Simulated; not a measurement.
An input:

```yaml
crystal:
  lattice:
    - [2.8169261302, 0.0, 0.0]
    - [0.0, 2.8169261302, 0.0]
    - [0.0, 0.0, 3.9765760192]
  atoms:
    - { symbol: Pd, position: [1.0, 0.0, 0.0], spin: 0.3, spin_axis: [0, 0, 1] }
    - { symbol: Pd, position: [0.5, 0.5, 0.5], spin: 0.3, spin_axis: [0, 0, 1] }
hamiltonian:
  xc: rpbe
  pseudopotentials:
    kind: paw_fr
    paw:
      Pd: "pseudopotentials/Pd.paw"
basis:
  ecutwfc: 420
  fft_grid_basis: typed
kpoints:
  mp_grid: { grid: [11, 11, 8], shift: [0, 0, 0] }
magnetization:
  noncollinear: true
  spin_orbit: true
scf:
  occupations: { method: fermi_dirac, width: 0.05 }
```

Output

```
Engine: dft, x86_64-unknown-linux-gnu
Pseudopotentials: kind: paw_fr
Pseudopotential: Pd, paw_fr, valence charge 18, recommended cutoff 420 eV (normal) 
Functional definition: RPBE
  parameter kappa = 0.804
  parameter beta = 0.06672455060314922
  exchange = rpbe_x(kappa = kappa, mu = beta*pi^2/3)
  correlation = pbe_c(beta = beta)
Crystal: 2 atoms, lattice volume = 31.554 Å³
Basis set: ecut = 420 eV, 633 PW (Γ)
Bands: 44, of which v1, the nominal top of the filled ones, is band 36 counted from 1 (35 counted from 0)
Symmetry: 16 space group operations + 16 with time reversal
Magnetic group: BNS 139.537 (UNI 1197), of the structure as read, at distance tolerance 3.2e-5 Å
k-points: 105 of 968 (time reversal used)
Projection manifold: j_resolved (fully-relativistic pseudo-atomic orbitals)
Non-local potential: Pd, projectors of the file, l = 0: 2, l = 1: 4, l = 2: 4, l = 3: 2
PAW form: soft (Blöchl's): semilocal exchange-correlation on the pseudo side does not see the compensation charge
PAW frozen core: Pd, regenerated for the run's functional, and the local potential with it (the file was generated under x = pbe(κ = 0.804, μ = 0.2195149727645171), c = pbe(β = 0.06672455060314922))
PAW one-centre angular grid: Pd, 590 points (default); XC on its mesh's 2769 points in the sphere
Initial density: superposition of atomic densities (chi_scale 0.1, normalization cell)
Starting moments: Σ|m| = 0.6 μB on 2 of 2 sites
Initial wavefunctions: pseudopotential atomic-orbital guess
Functional: x = rpbe, c = pbe(β = 0.06672455060314922)
SCF iter   1: F=—  HF=-13966.922037 eV  |F-HF|=—  |Δ(HF+E_count)|=         —  Δρ=1.43e-1  dr2=6.67e0  dr2_m=6.99e-3  ethr=3.10e-3  |M|=4.86e-1 ∫|m|=4.94e-1 μB  |m|>n=0.0e0 m-floor=0.0e0 τ_xc=0.0e0  β_m=0.30  ⟨swp⟩=8.4  Hψ=23114  notcnv=0  defer=15
spin=Noncollinear: Kerker preconditioning applied to the charge; magnetization (m_x, m_y, m_z) channels mix plain (no charge-response kernel on spin).
SCF iter   2: F=—  HF=-13965.800923 eV  |F-HF|=—  |Δ(HF+E_count)|=    1.12e0  Δρ=8.36e-2  dr2=2.29e0  dr2_m=3.00e-3  ethr=3.10e-3  |M|=4.90e-1 ∫|m|=5.04e-1 μB  |m|>n=0.0e0 m-floor=0.0e0 τ_xc=8.6e-22  β_m=0.30  ⟨swp⟩=2.1  Hψ=8018  notcnv=0  defer=203
SCF iter   3: F=—  HF=-13965.272470 eV  |F-HF|=—  |Δ(HF+E_count)|=   5.28e-1  Δρ=2.85e-2  dr2=1.04e-1  dr2_m=1.53e-3  ethr=3.10e-3  |M|=4.87e-1 ∫|m|=5.04e-1 μB  |m|>n=0.0e0 m-floor=0.0e0 τ_xc=1.7e-21  β_m=0.30  ⟨swp⟩=2.4  Hψ=7567  notcnv=0  defer=203
SCF iter   4: F=—  HF=-13965.287103 eV  |F-HF|=—  |Δ(HF+E_count)|=   1.46e-2  Δρ=6.22e-3  dr2=1.26e-2  dr2_m=8.20e-4  ethr=2.88e-4  |M|=4.87e-1 ∫|m|=5.06e-1 μB  |m|>n=0.0e0 m-floor=0.0e0 τ_xc=3.3e-21  β_m=1.00  ⟨swp⟩=2.0  Hψ=9406  notcnv=0  defer=238
SCF iter   5: F=—  HF=-13965.287473 eV  |F-HF|=—  |Δ(HF+E_count)|=   3.70e-4  Δρ=3.68e-3  dr2=1.53e-3  dr2_m=5.38e-5  ethr=3.51e-5  |M|=4.89e-1 ∫|m|=5.17e-1 μB  |m|>n=0.0e0 m-floor=0.0e0 τ_xc=5.9e-21  β_m=1.00  ⟨swp⟩=2.0  Hψ=6639  notcnv=0  defer=238
SCF iter   6: F=—  HF=-13965.288628 eV  |F-HF|=—  |Δ(HF+E_count)|=   1.15e-3  Δρ=1.01e-3  dr2=1.86e-4  dr2_m=3.14e-5  ethr=4.24e-6  |M|=4.96e-1 ∫|m|=5.26e-1 μB  |m|>n=0.0e0 m-floor=0.0e0 τ_xc=9.3e-21  β_m=1.00  ⟨swp⟩=2.0  Hψ=7584  notcnv=0  defer=238
SCF iter   7: F=—  HF=-13965.288619 eV  |F-HF|=—  |Δ(HF+E_count)|=   9.47e-6  Δρ=5.75e-4  dr2=3.89e-5  dr2_m=1.52e-5  ethr=5.17e-7  |M|=5.01e-1 ∫|m|=5.33e-1 μB  |m|>n=0.0e0 m-floor=0.0e0 τ_xc=1.2e-20  β_m=1.00  ⟨swp⟩=2.1  Hψ=5390  notcnv=0  defer=238
SCF iter   8: F=—  HF=-13965.288634 eV  |F-HF|=—  |Δ(HF+E_count)|=   1.53e-5  Δρ=3.44e-4  dr2=1.16e-6  dr2_m=9.42e-6  ethr=1.08e-7  |M|=5.06e-1 ∫|m|=5.38e-1 μB  |m|>n=0.0e0 m-floor=0.0e0 τ_xc=1.5e-20  β_m=1.00  ⟨swp⟩=2.0  Hψ=7781  notcnv=0  defer=238
SCF iter   9: F=—  HF=-13965.288656 eV  |F-HF|=—  |Δ(HF+E_count)|=   2.13e-5  Δρ=2.94e-4  dr2=8.06e-7  dr2_m=6.79e-6  ethr=3.21e-9  |M|=5.10e-1 ∫|m|=5.42e-1 μB  |m|>n=0.0e0 m-floor=0.0e0 τ_xc=1.7e-20  β_m=1.00  ⟨swp⟩=2.0  Hψ=7273  notcnv=0  defer=238
SCF iter  10: F=—  HF=-13965.288672 eV  |F-HF|=—  |Δ(HF+E_count)|=   1.65e-5  Δρ=2.64e-4  dr2=1.94e-8  dr2_m=5.38e-6  ethr=2.78e-10  |M|=5.13e-1 ∫|m|=5.45e-1 μB  |m|>n=0.0e0 m-floor=0.0e0 τ_xc=1.8e-20  β_m=0.30  ⟨swp⟩=1.0  Hψ=13209  notcnv=0
Mixer restart at iter 10: flushing history
spin-set hold released at iteration 10 (site moments contracting): the magnetisation degrees of freedom join the quasi-Newton model from the next iteration; the mixer history was flushed
SCF iter  11: F=—  HF=-13965.288686 eV  |F-HF|=—  |Δ(HF+E_count)|=   1.38e-5  Δρ=3.28e-4  dr2=1.34e-8  dr2_m=7.97e-6  ethr=5.39e-11  |M|=5.15e-1 ∫|m|=5.47e-1 μB  |m|>n=0.0e0 m-floor=0.0e0 τ_xc=2.0e-20  β_m=0.57  ⟨swp⟩=3.0  Hψ=12614  notcnv=0
SCF iter  12: F=—  HF=-13965.288708 eV  |F-HF|=—  |Δ(HF+E_count)|=   2.23e-5  Δρ=4.35e-4  dr2=1.40e-8  dr2_m=1.37e-5  ethr=3.72e-11  |M|=5.22e-1 ∫|m|=5.55e-1 μB  |m|>n=0.0e0 m-floor=0.0e0 τ_xc=2.3e-20  β_m=0.08  ⟨swp⟩=3.1  Hψ=12780  notcnv=0
SCF iter  13: F=—  HF=-13965.288715 eV  |F-HF|=—  |Δ(HF+E_count)|=   7.42e-6  Δρ=3.57e-4  dr2=9.86e-9  dr2_m=9.26e-6  ethr=3.72e-11  |M|=5.28e-1 ∫|m|=5.61e-1 μB  |m|>n=0.0e0 m-floor=0.0e0 τ_xc=2.3e-20  β_m=0.06  ⟨swp⟩=3.0  Hψ=12284  notcnv=0
SCF iter  14: F=—  HF=-13965.288724 eV  |F-HF|=—  |Δ(HF+E_count)|=   8.69e-6  Δρ=3.09e-4  dr2=1.20e-8  dr2_m=6.93e-6  ethr=2.74e-11  |M|=5.34e-1 ∫|m|=5.67e-1 μB  |m|>n=0.0e0 m-floor=0.0e0 τ_xc=2.4e-20  β_m=0.24  ⟨swp⟩=3.3  Hψ=12844  notcnv=0
SCF iter  15: F=—  HF=-13965.288748 eV  |F-HF|=—  |Δ(HF+E_count)|=   2.34e-5  Δρ=1.46e-4  dr2=9.43e-8  dr2_m=1.54e-6  ethr=2.74e-11  |M|=5.56e-1 ∫|m|=5.92e-1 μB  |m|>n=0.0e0 m-floor=0.0e0 τ_xc=2.7e-20  β_m=0.46  ⟨swp⟩=4.0  Hψ=14861  notcnv=0
SCF iter  16: F=—  HF=-13965.288753 eV  |F-HF|=—  |Δ(HF+E_count)|=   4.95e-6  Δρ=4.02e-5  dr2=1.68e-8  dr2_m=1.22e-7  ethr=2.74e-11  |M|=5.75e-1 ∫|m|=6.13e-1 μB  |m|>n=0.0e0 m-floor=0.0e0 τ_xc=3.0e-20  β_m=0.57  ⟨swp⟩=4.0  Hψ=14842  notcnv=0
iter 17 did not close the SCF: its close was put off for a magnetic moment that had not settled (scf_convergence_deferred on its scf_iter line)
SCF iter  17: F=-13965.288753 eV  HF=-13965.288753 eV  |F-HF|=7.23e-9  |Δ(HF+E_count)|=   2.64e-7  Δρ=8.88e-6  dr2=1.31e-9  dr2_m=6.91e-9  ethr=2.74e-11  |M|=5.71e-1 ∫|m|=6.08e-1 μB  |m|>n=0.0e0 m-floor=0.0e0 τ_xc=2.9e-20  β_m=0.78  ⟨swp⟩=3.0  Hψ=12377  notcnv=0
iter 18 did not close the SCF: its close was put off for a magnetic moment that had not settled (scf_convergence_deferred on its scf_iter line)
SCF iter  18: F=-13965.288753 eV  HF=-13965.288753 eV  |F-HF|=1.10e-9  |Δ(HF+E_count)|=   1.71e-8  Δρ=2.85e-6  dr2=1.91e-10  dr2_m=7.42e-10  ethr=3.63e-12  |M|=5.72e-1 ∫|m|=6.09e-1 μB  |m|>n=0.0e0 m-floor=0.0e0 τ_xc=2.9e-20  β_m=0.89  ⟨swp⟩=1.0  Hψ=15033  notcnv=0
SCF iter  19: F=-13965.288753 eV  HF=-13965.288753 eV  |F-HF|=3.33e-10  |Δ(HF+E_count)|=   2.13e-9  Δρ=5.65e-7  dr2=6.52e-12  dr2_m=4.32e-11  ethr=1.00e-12  |M|=5.72e-1 ∫|m|=6.09e-1 μB  |m|>n=0.0e0 m-floor=0.0e0 τ_xc=2.9e-20  ⟨swp⟩=1.0  Hψ=13292  notcnv=0
SCF 1 converged in 19 iterations: F = -13965.288753 eV  dr2 = 6.52e-12
SCF converged after 19 iterations
Stability not checked: this state was not tested for a lower state beside it, because this non-collinear magnet's GGA is evaluated by the locally collinear projection, under which the energy is not smooth in the magnetisation (locally_collinear_gga; see scf.lower_state_search)
Magnetization: |M| = 0.5721 μB,  M = (-0.0000, +0.0000, +0.5721) μB
Absolute magnetization: 0.6089 μB (∫|m|, with the PAW one-centre terms)
  site 0: m = (+0.0000, -0.0000, +0.2943) μB, |m| = 0.2943 μB  (R = 1.16 Å)
  site 1: m = (+0.0000, +0.0000, +0.2943) μB, |m| = 0.2943 μB  (R = 1.16 Å)
Free energy (F): -13965.288753 eV
Harris-Foulkes:  -13965.288753 eV  (|F-HF|=3.33e-10)
Internal energy: -13965.252935 eV  (E = F + TS)
E sigma→0 (E₀):  -13965.270844 eV
Entropy (-TS):   -0.035818 eV (-17.909 meV/atom)
Fermi energy:    18.237943 eV
--- Per-component energies (eV) ---
  E_band       = -323.939841
  E_kinetic    = 1025.516955
  E_local      = -3684.815382  (includes V_loc(G=0)·N_el)
  E_nonlocal   = 430.614292
  E_hartree    = 1491.810556
  E_xc         = -336.915195
  E_vxc        = -421.942115  (∫ρ·V_xc dr)
  E_paw        = -7518.541993  (= ΣΔE_a)
  E_vpaw       = -656.935236  (= ΣTr[D̂ρ^β])
  E_aug_tail   = 0.000461  (compensation charges beyond the density's cutoff)
  E_ewald      = -5372.705018
  E_core_change = -0.217611  (= ΣΔE_core)
  E_smearing   = -0.035818  (= −TS)
  E_closure    = 0.000000  (closes the sum)
  Σ components = -13965.288753   (vs F -13965.288753, Δ=0.00e0)
```

Time and hardware: the run behind this (2 atoms in its input) took 82 s of wall time on one thread (processor not recorded). The program was a development build.
